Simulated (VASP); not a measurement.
**VASP 6.6.1, PBE single-point calculation, AlAs (strained zincblende)**

INCAR

```
IBRION = -1
NSW = 0
ENCUT = 520
ISMEAR = -1
EDIFF = 1E-7
LASPH = .TRUE.
LWAVE = .FALSE.
LREAL = .FALSE.
NELM = 120
PREC = Accurate
LCHARG = .FALSE.
GGA = PE
NBANDS = 11
ISIF = 2
SIGMA = 0.02
```

KPOINTS

```
KPOINTS created by Atomic Simulation Environment
0
Gamma
8 8 8
0 0 0
```

KPOINTS_OPT

```
special points
6
Reciprocal
0.0000000000 0.0000000000 0.0000000000 1
-0.5000000000 -0.5000000000 0.0000000000 1
-0.3750000000 -0.3750000000 0.2500000000 1
-0.3750000000 0.0000000000 0.3750000000 1
0.0000000000 0.0000000000 0.5000000000 1
-0.5000000000 -0.2500000000 0.2500000000 1
```

POSCAR

```
Al As
 1.0000000000000000
     0.0000000000000000    2.8389246377999999    2.8389246377999999
     2.9794514073000000    0.0000000000000000    2.8389246377999999
     2.9794514073000000    2.8389246377999999    0.0000000000000000
 Al  As
   1   1
Cartesian
  0.0000000000000000  0.0000000000000000  0.0000000000000000
  1.4897257036500000  1.4194623189000000  1.4194623189000000
```

VASP ran with the recommended PBE PAW datasets (8 valence electrons in the cell).

Command

```
mpirun -np 1 vasp_std
```

From OUTCAR

```
k-points           NKPTS =     59   k-points in BZ     NKDIM =     59   number of bands    NBANDS=     11

   NELECT =       8.0000    total number of electrons

   dimension x,y,z NGX =    30 NGY =   32 NGZ =   32
   dimension x,y,z NGXF=    60 NGYF=   64 NGZF=   64

  energy-cutoff  :      520.00
  volume of cell :       48.03
      direct lattice vectors                 reciprocal lattice vectors
     0.000000000  2.838924638  2.838924638    -0.167816128  0.176123027  0.176123027
     2.979451407  0.000000000  2.838924638     0.167816128 -0.176123027  0.176123027
     2.979451407  2.838924638  0.000000000     0.167816128  0.176123027 -0.176123027

 k-points in reciprocal lattice and weights: KPOINTS created by Atomic Simulation Env
   0.00000000  0.00000000  0.00000000       0.002
   0.12500000  0.00000000  0.00000000       0.016
   0.25000000  0.00000000  0.00000000       0.016
   0.37500000  0.00000000  0.00000000       0.016
   0.50000000  0.00000000  0.00000000       0.008
   0.12500000  0.12500000  0.00000000       0.008
   0.25000000  0.12500000  0.00000000       0.031
   0.37500000  0.12500000 -0.00000000       0.031
   ...

 E-fermi :   3.9483

 k-point     1 :       0.0000    0.0000    0.0000
  band No.  band energies     occupation
      1      -8.1349      2.00000
      2       3.2529      2.00000
      3       3.5023      2.00000
      4       3.5023      2.00000
      5       5.0102      0.00000
      6       7.5891      0.00000
      7       7.5891      0.00000
      8       7.6718      0.00000
      9      11.8476      0.00000
     10      12.0022      0.00000
     11      12.7459      0.00000

 k-point     2 :       0.1250    0.0000    0.0000
  band No.  band energies     occupation
      1      -7.9930      2.00000
      2       1.9854      2.00000
      3       3.1687      2.00000
      4       3.3705      2.00000
      5       5.8499      0.00000
      6       7.7869      0.00000
      7       7.8649      0.00000
      8       8.0448      0.00000
      9      11.3990      0.00000
     10      12.0737      0.00000
     11      12.7084      0.00000

 k-point     3 :       0.2500    0.0000    0.0000
  band No.  band energies     occupation
      1      -7.6016      2.00000
      2       0.1294      2.00000
      3       2.8216      2.00000
      4       3.1091      2.00000
      5       5.7660      0.00000
      6       8.1451      0.00000
      7       8.2937      0.00000
      8       9.5379      0.00000
      9      11.5160      0.00000
     10      11.7500      0.00000
     11      12.7156      0.00000

 k-point     4 :       0.3750    0.0000    0.0000
  band No.  band energies     occupation
      1      -7.1027      2.00000
      2      -1.3198      2.00000
      3       2.5447      2.00000
      4       2.9005      2.00000
      5       5.4326      0.00000
      6       8.0319      0.00000
      7       8.3138      0.00000
      8      10.9352      0.00000
      9      12.5834      0.00000
     10      12.7523      0.00000
     11      13.1951      0.00000

 k-point     5 :       0.5000    0.0000    0.0000
  band No.  band energies     occupation
      1      -6.8414      2.00000
      2      -1.9065      2.00000
      3       2.4435      2.00000
      4       2.8250      2.00000
      5       5.3022      0.00000
      6       7.9319      0.00000
      7       8.2349      0.00000
      8      11.0717      0.00000
      9      14.0035      0.00000
     10      14.5182      0.00000
     11      14.9632      0.00000

 k-point     6 :       0.1250    0.1250    0.0000
  band No.  band energies     occupation
      1      -7.9401      2.00000
      2       2.0633      2.00000
      3       2.8093      2.00000
      4       2.9922      2.00000
      5       6.4751      0.00000
      6       6.9559      0.00000
      7       8.2148      0.00000
      8       8.5573      0.00000
      9      10.9895      0.00000
     10      12.3198      0.00000
     11      13.0998      0.00000

 k-point     7 :       0.2500    0.1250    0.0000
  band No.  band energies     occupation
      1      -7.6250      2.00000
      2       0.6050      2.00000
      3       2.4718      2.00000
      4       2.6745      2.00000
      5       6.5402      0.00000
      6       7.2858      0.00000
      7       8.8094      0.00000
      8       9.1536      0.00000
      9      10.9230      0.00000
     10      12.4621      0.00000
     11      13.8541      0.00000

 k-point     8 :       0.3750    0.1250   -0.0000
  band No.  band energies     occupation
      1      -7.1475      2.00000
      2      -0.8822      2.00000
      3       2.1396      2.00000
      4       2.3738      2.00000
      5       6.2153      0.00000
      6       7.9085      0.00000
      7       8.9060      0.00000
      8       9.4291      0.00000
      9      12.3504      0.00000
     10      13.3977      0.00000
     11      13.8941      0.00000

 k-point     9 :       0.5000    0.1250    0.0000
  band No.  band energies     occupation
      1      -6.7788      2.00000
      2      -1.7404      2.00000
      3       1.8473      2.00000
      4       2.3228      2.00000
      5       6.0469      0.00000
      6       7.9233      0.00000
      7       8.6347      0.00000
      8      10.8864      0.00000
      9      12.6783      0.00000
     10      14.3708      0.00000
     11      15.0358      0.00000

 k-point    10 :      -0.3750    0.1250    0.0000
  band No.  band energies     occupation
      1      -6.8790      2.00000
      2      -1.5346      2.00000
      3       1.7387      2.00000
      4       2.5177      2.00000
      5       6.1311      0.00000
      6       8.0443      0.00000
      7       8.4732      0.00000
      8      11.1215      0.00000
      9      12.4273      0.00000
     10      13.1424      0.00000
     11      14.4540      0.00000

 k-point    11 :      -0.2500    0.1250    0.0000
  band No.  band energies     occupation
      1      -7.3351      2.00000
      2      -0.4162      2.00000
      3       1.9159      2.00000
      4       2.8667      2.00000
      5       6.4211      0.00000
      6       8.2189      0.00000
      7       8.3861      0.00000
      8       9.6997      0.00000
      9      10.9718      0.00000
     10      12.9293      0.00000
     11      14.1369      0.00000

 k-point    12 :      -0.1250    0.1250    0.0000
  band No.  band energies     occupation
      1      -7.7713      2.00000
      2       0.9964      2.00000
      3       2.5036      2.00000
      4       3.1923      2.00000
      5       6.4933      0.00000
      6       7.7621      0.00000
      7       8.0463      0.00000
      8       8.9315      0.00000
      9      10.7425      0.00000
     10      11.9831      0.00000
     11      13.7348      0.00000

 k-point    13 :       0.2500    0.2500    0.0000
  band No.  band energies     occupation
      1      -7.3979      2.00000
      2       0.3146      2.00000
      3       2.0354      2.00000
      4       2.1337      2.00000
      5       5.9069      0.00000
      6       7.0360      0.00000
      7       9.6778      0.00000
      8      10.3525      0.00000
      9      10.6779      0.00000
     10      13.1621      0.00000
     11      15.3588      0.00000

 k-point    14 :       0.3750    0.2500   -0.0000
  band No.  band energies     occupation
      1      -6.9911      2.00000
      2      -0.6574      2.00000
      3       1.5387      2.00000
      4       1.8250      2.00000
      5       5.8536      0.00000
      6       7.0033      0.00000
      7       9.6826      0.00000
      8      10.5919      0.00000
      9      12.6412      0.00000
     10      14.1757      0.00000
     11      15.5384      0.00000

 k-point    15 :       0.5000    0.2500    0.0000
  band No.  band energies     occupation
      1      -6.6080      2.00000
      2      -1.4270      2.00000
      3       0.8813      2.00000
      4       1.8044      2.00000
      5       5.8764      0.00000
      6       8.2745      0.00000
      7       9.4229      0.00000
      8      10.3027      0.00000
      9      13.3405      0.00000
     10      14.7086      0.00000
     11      15.6574      0.00000

 k-point    16 :      -0.3750    0.2500    0.0000
  band No.  band energies     occupation
      1      -6.5700      2.00000
      2      -1.4963      2.00000
      3       0.5255      2.00000
      4       2.0422      2.00000
      5       6.1120      0.00000
      6       8.9891      0.00000
      7       9.8309      0.00000
      8      10.5863      0.00000
      9      11.5651      0.00000
     10      12.5162      0.00000
     11      15.9858      0.00000

 ...

  Total       -0.9756941     -0.0979370     -0.0979370      0.0000000      0.0000000      0.0000000
  in kB      -32.5499417     -3.2672572     -3.2672572      0.0000000      0.0000000      0.0000000
  external PRESSURE =     -13.0281520 kB  Pullay stress =       0.0000000 kB

 POSITION                                       TOTAL-FORCE (eV/Angst)
 -----------------------------------------------------------------------------------
      0.00000      0.00000      0.00000         0.000000      0.000000      0.000000
      1.48973      1.41946      1.41946        -0.000000     -0.000000     -0.000000
 -----------------------------------------------------------------------------------
    total drift:                               -0.000000      0.000001      0.000001

  FREE ENERGIE OF THE ION-ELECTRON SYSTEM (eV)
  ---------------------------------------------------
  free  energy   TOTEN  =        -9.3707005999 eV

  energy  without entropy=       -9.3707005999  energy(sigma->0) =       -9.37070060
```

```
gap between bands v and c : 1.37 eV
least direct gap          : 1.51 eV
pressure                  : -1.3 GPa
```

Band v is the last that the valence electrons fill when counted band by band, and c is the next.

The run took about 49 s on one core of a shared host (Intel Xeon Platinum 8488C) and held 0.21 GiB at most.
